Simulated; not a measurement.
## BiOs in the rocksalt structure

Computed with an electronic-structure code (plane waves, PAW, 420 eV cutoff): PBE, scalar-relativistic, no spin polarisation, Γ-centred 10×10×10 mesh, 0.05 eV Gaussian smearing. The datasets are the program's generated set soft_2.

```xyz
2
Lattice="0.0000 2.7958 2.7958 2.7958 0.0000 2.7958 2.7958 2.7958 0.0000" Properties=species:S:1:pos:R:3 pbc="T T T"
Os    2.7958    2.7958    2.7958
Bi    0.0000    0.0000    0.0000
```

The cell came from substitution into a structure type; no database entry of this phase was matched, which doesn't show that none exists.

The geometry was relaxed with PBE and stays fixed; the gap of the first row includes a band path, the others are on their meshes. A negative pressure means that the level wants a smaller cell.

| level | k-mesh | gap (eV) | P (GPa) | rough cost (core-min) |
| --- | --- | --- | --- | --- |
| PBE | 10×10×10 | metal | 0.0 | – |

**Question.** One more run on this cell gave a gap of zero (metallic), a pressure of 1.7 GPa. Which level was it?
A. r²SCAN (10×10×10, 500 eV)
B. LDA (10×10×10)
C. PBEsol (10×10×10)
D. PBE with spin–orbit coupling (10×10×10)

**Answer.** D.

**Question.** One more run on this cell gave a gap of zero (metallic), a pressure of -5.5 GPa. Which level was it?
A. LDA (10×10×10)
B. PBEsol (10×10×10)
C. r²SCAN (10×10×10, 500 eV)
D. PBE with spin–orbit coupling (10×10×10)

**Answer.** B.

The levels offered and not asked for:
| level | k-mesh | gap (eV) | P (GPa) | rough cost (core-min) |
| --- | --- | --- | --- | --- |
| r²SCAN | 10×10×10, 500 eV | metal | -3.4 | 0.1 |
| LDA | 10×10×10 | metal | -8.2 | 0.04 |

**Reading the ladder.**

To first order a pressure P at this geometry moves the equilibrium volume by ΔV/V ≈ P/B0, with B0 = 123 GPa from PBE's equation of state: PBE with spin–orbit coupling 1.68/123.3 = +1.4 %, about 22.2 Å³/atom; r²SCAN −3.42/123.3 = −2.8 %, about 21.2 Å³/atom; PBEsol −5.50/123.3 = −4.5 %, about 20.9 Å³/atom; LDA −8.21/123.3 = −6.7 %, about 20.4 Å³/atom (from 21.85). These are estimates, not relaxations, and those over 6 % overshoot where the cell shrinks, since it stiffens.

The pressures rise from LDA over PBEsol to PBE. The gradient terms favour an uneven density and so weaken the binding; PBEsol's are smaller than PBE's, and LDA has none.

Pressures are a third of the stress tensor's trace; costs are rough, on shared cores (Arm Neoverse V2).
